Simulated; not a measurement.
Theory: DFT PBE, scalar-relativistic, plane waves, PAW, and for the lanthanide a 4f-in-core norm-conserving potential. Settings: cutoff 770 eV, Γ-centred meshes spaced at most about 0.3 Å⁻¹, and about 0.25 Å⁻¹ or finer for metals (2π included), Gaussian smearing. No spin polarisation.

These are static total energies at zero pressure.

Two forms of Cs₄ErTe were relaxed alike.

A.

Space group P6mm (No. 183). a = 7.272 Å, b = 7.272 Å, c = 10.175 Å, α = 90.00°, β = 90.00°, γ = 120.00°
```tsv
atom	site	symmetry	x	y	z
Cs	2b	3m.	0.3333	0.6667	0.3435
Cs	2b	3m.	0.3333	0.6667	0.8817
Er	1a	6mm	0.0000	0.0000	0.1016
Te	1a	6mm	0.0000	0.0000	0.8228
```

B.

Space group P-3m1 (No. 164). a = 5.253 Å, b = 5.253 Å, c = 19.597 Å, α = 90.00°, β = 90.00°, γ = 120.00°
```
atom  site  symmetry       x       y       z
  Cs    2d       3m.  0.3333  0.6667  0.8432
  Cs    2d       3m.  0.3333  0.6667  0.4004
  Er    1a      -3m.  0.0000  0.0000  0.0000
  Te    1b      -3m.  0.0000  0.0000  0.5000
```

Question: Which would you expect to be lower, and how large is the difference?

Answer: A is lower, by 67 meV/atom. A has space group P6mm (No. 183), 77.7 Å³/atom and no gap on its mesh; B has space group P-3m1 (No. 164), 78.0 Å³/atom and no gap. Counting Cs or Er atoms around Te (for each partner element, those within 1.25 times its shortest distance or 1.15 times the sum of covalent radii, where it is the nearest in units of that sum or under 1.3; a plus sign parts groups by distance over the sum of covalent radii), A has Te 1+6 and B has Te 6. Both come from invented guesses. The lowest form computed isn't among them: it has space group I422 (No. 97), 66.9 Å³/atom and lies 70 meV/atom below the best shown.

Spin–orbit coupling, which can matter for Te, is left out. Cells relaxed within their symmetry can be saddle points. Some structure types and database cells were kept out of the candidates from the start, so a known form may be missing.

The lanthanide is trivalent by construction, without f bands, f moments or other valences.
